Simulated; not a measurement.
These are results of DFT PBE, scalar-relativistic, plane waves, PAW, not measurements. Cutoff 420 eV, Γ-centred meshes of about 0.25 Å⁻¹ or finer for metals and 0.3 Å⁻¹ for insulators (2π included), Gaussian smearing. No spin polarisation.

All energies are static (0 K, no zero-point motion).

Two forms of Hf7S were relaxed alike.

A. Space group P-6m2 (No. 187), hexagonal, a = 3.267 Å, c = 18.607 Å. Hf on a site of symmetry 3m has 3 S at 2.62 Å, 9 Hf at 3.10–3.27 Å and 1 Hf at 3.62 Å; around Hf on a second site of symmetry 3m lie 12 Hf at 3.10–3.27 Å; around Hf on a third site of symmetry 3m lie 12 Hf at 3.13–3.27 Å; Hf on a site of symmetry -6m2 has 12 Hf at 3.13–3.27 Å; S is surrounded by 6 Hf at 2.62 Å and 6 S at 3.27 Å.

B. Space group P-3m1 (No. 164), trigonal, a = 3.264 Å, c = 18.723 Å. Hf on a site of symmetry -3m has 12 Hf at 3.16–3.26 Å; Hf on a site of symmetry 3m is surrounded by 12 Hf at 3.16–3.26 Å; around Hf on a second site of symmetry 3m lie 12 Hf at 3.08–3.26 Å; around Hf on a third site of symmetry 3m lie 3 S at 2.62 Å and 9 Hf at 3.08–3.26 Å; S is surrounded by 6 Hf at 2.62 Å and 6 S at 3.26 Å.

Question: Which would you expect to be lower, and how large is the difference?

Answer: A is lower, by 70 meV/atom. A has space group P-6m2 (No. 187), 21.5 Å³/atom and no gap on its mesh; B has space group P-3m1 (No. 164), 21.6 Å³/atom and no gap. Both come from trial cells of a structure search.

These runs have no spin–orbit coupling, which can matter for Hf. With atoms moved at random, A came back. B had no clear such test and can be a saddle point.

Wall times, where recorded: PBE cell relaxation (2 runs, 8 atoms), 1.9 to 3.4 min each on one thread; PBE phonon run, 12 min on 3 threads. They ran on Intel Xeon 6975P-C (Granite Rapids). Launch command of the longest: `dft run input.yaml --threads 3 --pin off --max-ram 7680MiB --backend cpu --events-out ev --progress --plain --runs-dir out`. Each time covers all that its run computed. The hosts were shared, and the program was a development build.
